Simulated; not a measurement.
The calculation used an electronic-structure code, DFT PBE, scalar-relativistic, plane waves, PAW. Settings: cutoff 420 eV, Γ-centred meshes spaced at most about 0.3 Å⁻¹, and about 0.25 Å⁻¹ or finer for metals (2π included), Gaussian smearing. No spin polarisation.

These are static total energies at zero pressure.

Compare these two cells of Be4Se, each relaxed at this level.

A.

```
CELL_PARAMETERS angstrom
2.61480 -2.62553 0.00000
2.61480 2.62553 0.00000
0.00000 0.00000 9.62982
ATOMIC_POSITIONS crystal
Be 0.25072 0.25024 0.39431
Be 0.74928 0.74976 0.89431
Be 0.74993 0.25808 0.49521
Be 0.25007 0.74192 0.99521
Be 0.74976 0.74928 0.10569
Be 0.25024 0.25072 0.60569
Be 0.74192 0.25007 0.00479
Be 0.25808 0.74993 0.50479
Se 0.75076 0.24924 0.25000
Se 0.24924 0.75076 0.75000
```

B.

```
CELL_PARAMETERS angstrom
2.67786 -3.35884 0.00000
2.67786 3.35884 0.00000
0.00000 0.00000 3.45755
ATOMIC_POSITIONS crystal
Be 0.67956 0.67956 0.50000
Be 0.32044 0.32044 0.50000
Be 0.65802 0.34198 0.00000
Be 0.34198 0.65802 0.00000
Se 0.00000 0.00000 0.00000
```

Question: Which would you expect to be lower, and how large is the difference?

Answer: A is lower, by 194 meV/atom. A has space group C222_1 (No. 20), 13.2 Å³/atom and no gap on its mesh; B has space group Cmmm (No. 65), 12.4 Å³/atom and no gap. Counting Be atoms around Se (those within 1.25 times the shortest such distance or 1.15 times the sum of covalent radii, 1.27 where that leaves under three), A and B both have Se 6. The lower one is the more open, so pressure narrows the difference. Even the lower one lies +0.28 eV/atom against the reference forms of the elements (uncorrected), so neither is stable at this level. Origin: A, invented, then shaken at random and relaxed again; B, invented.

Cells relaxed within their symmetry can be saddle points.
